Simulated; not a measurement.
The calculation used DFT PBE, scalar-relativistic, plane waves, PAW. All cells share a 420 eV cutoff and Γ-centred k meshes spaced at most about 0.3 Å⁻¹ (about 0.25 or finer for metals, 2π included). Spin is collinear.

Each guess is relaxed in cell and atoms at zero pressure, on a coarse mesh first where it starts far from rest and then on a converged one. The steps can't lower the symmetry of the start, but it can rise. Energies are static (0 K, no zero-point motion).

Two unrelaxed guesses for Ti3RuO8:

A. (collinear spin from parallel moments)

```cif
data_structure
_symmetry_space_group_name_H-M 'R-3:H'
_symmetry_Int_Tables_number 148
_cell_length_a 7.1396
_cell_length_b 7.1396
_cell_length_c 8.7442
_cell_angle_alpha 90.000
_cell_angle_beta 90.000
_cell_angle_gamma 120.000
_cell_volume 386.01
loop_
_atom_site_label
_atom_site_type_symbol
_atom_site_symmetry_multiplicity
_atom_site_Wyckoff_symbol
_atom_site_fract_x
_atom_site_fract_y
_atom_site_fract_z
_atom_site_occupancy
Ti1 Ti 9 d 0.33333 0.16667 0.16667 1
Ru1 Ru 3 b 0.00000 0.00000 0.50000 1
O1 O 18 f 0.23410 0.96820 0.61705 1
O2 O 6 c 0.00000 0.00000 0.14885 1
```

B. (collinear spin from parallel moments)

```cif
data_structure
_symmetry_space_group_name_H-M 'C2/m'
_symmetry_Int_Tables_number 12
_cell_length_a 9.0014
_cell_length_b 6.2788
_cell_length_c 4.5533
_cell_angle_alpha 90.000
_cell_angle_beta 90.000
_cell_angle_gamma 90.000
_cell_volume 257.34
loop_
_atom_site_label
_atom_site_type_symbol
_atom_site_symmetry_multiplicity
_atom_site_Wyckoff_symbol
_atom_site_fract_x
_atom_site_fract_y
_atom_site_fract_z
_atom_site_occupancy
Ti1 Ti 4 e 0.25000 0.75000 0.00000 1
Ti2 Ti 2 c 0.00000 0.00000 0.50000 1
Ru1 Ru 2 d 0.50000 0.00000 0.50000 1
O1 O 8 j 0.40025 0.75000 0.68990 1
O2 O 4 i 0.34975 0.00000 0.18990 1
O3 O 4 i 0.84975 0.00000 0.18990 1
```

Task: Where do they end, and which end is lower?

Result: B ends lower, by 190 meV/atom. A: R-3 at 10.7 Å³/atom → R-3 at 9.8 Å³/atom; B: C2/m at 10.7 Å³/atom → C2/m at 10.7 Å³/atom. Counting O atoms around Ru and Ti (those within 1.25 times the shortest such distance or 1.15 times the sum of covalent radii, 1.27 where that leaves under three), the end of A and the end of B both have Ti 6, Ru 6. End of A. Conventional cell: a = 6.898 Å, c = 8.592 Å. Ti is surrounded by 6 O at 1.99–2.01 Å; around Ru lie 6 O at 2.00 Å; O on a site of symmetry 1 is surrounded by 1 Ru at 2.00 Å and 2 Ti at 2.01 Å; 1 more site not described. End of B. Conventional cell: a = 9.314 Å, b = 5.940 Å, c = 4.656 Å, β = 90.6°. Ti on a site of symmetry -1 has 6 O at 1.95–2.00 Å; around Ru lie 6 O at 1.98–2.00 Å and 2 Ti at 2.97 Å; around O on a site of symmetry 1 lie 2 Ti at 1.96–2.00 Å and 1 Ru at 2.00 Å; 3 more sites not described.

Ends held by symmetry can be saddle points. Another magnetic order may lie lower.
